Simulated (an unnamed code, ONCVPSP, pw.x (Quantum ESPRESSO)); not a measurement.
**From atom to crystal: ONCV potential for nickel**

```
Element                 : nickel
Generator               : ONCVPSP 4.0.1.1 (patched build)
Type                    : optimised norm-conserving Vanderbilt (ONCV)
Functional              : LDA (Perdew-Wang 92)
Relativity              : scalar-relativistic
Frozen core             : [Ne]
Valence charge          : 18
Reference configuration : 3s2 3p6 3d8 4s1 4p1
Partial waves           : 3s+4s: rc 1.40 bohr, ncon 4, nbas 8, qcut 8.8 1/bohr, 3 projectors, debl 0.9 Ha; 3p+4p: rc 1.20 bohr, ncon 4, nbas 8, qcut 11 1/bohr, 2 projectors; 3d: rc 1.65 bohr, ncon 3, nbas 8, qcut 8.1 1/bohr, 1 projector
Local potential         : polynomial inside 0.58 bohr (lpopt 5, dvloc0 0 Ha)
Core correction         : Teter function, fcfact 3.25, rcfact 1.15
```

Atomic tests: cutoffs needed: 42 Ha and 49 Ha (the cutoffs (Ha) at which the residual kinetic energy of the hardest occupied pseudo-wave falls to 1 and 0.1 mHa per electron); ghost test: no bound ghost flagged; GHOST(+) flagged for d at 178.0 eV, s at 461.6 eV; largest excitation error: +8.2 meV (all-electron minus pseudo) for 3s2 3p6 3d8 4s0 4p0, out of 4 test configurations.

Crystal test: fcc Ni in pw.x 7.5, no spin, 16³ k-points, Fermi–Dirac smearing 0.01 Ry, cutoffs 115/460 Ry. The reference is all-electron LAPW (unnamed code) with the same functional, mesh and smearing; V0 and B0 come from Birch–Murnaghan fits to the pressures at five volumes. Errors are pseudo minus all-electron; Δ is the rms difference of the E(V) curves that follow from these fits, minima aligned, over ±6 % about the mean V0. Mesh and smearing are coarse, so the numbers serve the comparison and aren't converged zero-temperature values; the lattice is a test structure that the element need not adopt. Spin polarisation and strong correlation are left out, which matters for this element.

All-electron: a0 = 3.423 Å (V0 = 10.02 Å³/atom), B0 = 254.8 GPa.

Task: How far does the potential miss the all-electron equation of state?

Result: mean pressure error (GPa): +3.18; a0 (Å): 3.437; a0 error (%): +0.40; B0 error (%): -1.6; Δ (meV/atom): 6.8.

| V (Å³/atom) | P all-electron (GPa) | P pseudo (GPa) |
| --- | --- | --- |
| 9.508 | 15.35 | 19.11 |
| 9.758 | 7.35 | 10.78 |
| 10.008 | 0.43 | 3.58 |
| 10.258 | -5.55 | -2.66 |
| 10.508 | -10.71 | -8.06 |

Task: At the middle volume, how do free energy and pressure move when the wave cutoff is lowered (ecutrho kept at four times it)?

Result:

```tsv
cutoff (Ry)	shift of F (meV/atom)	shift of P (GPa)
52	+8468.7	-618.47
69	+1012.1	-89.88
92	+47.9	-6.43
```

The run at the middle volume (145 k-points, 7 iterations) took about 24 s on one core of a shared host (Intel(R) Xeon(R) Platinum 8488C, 96 threads, 744 GiB, load 25).
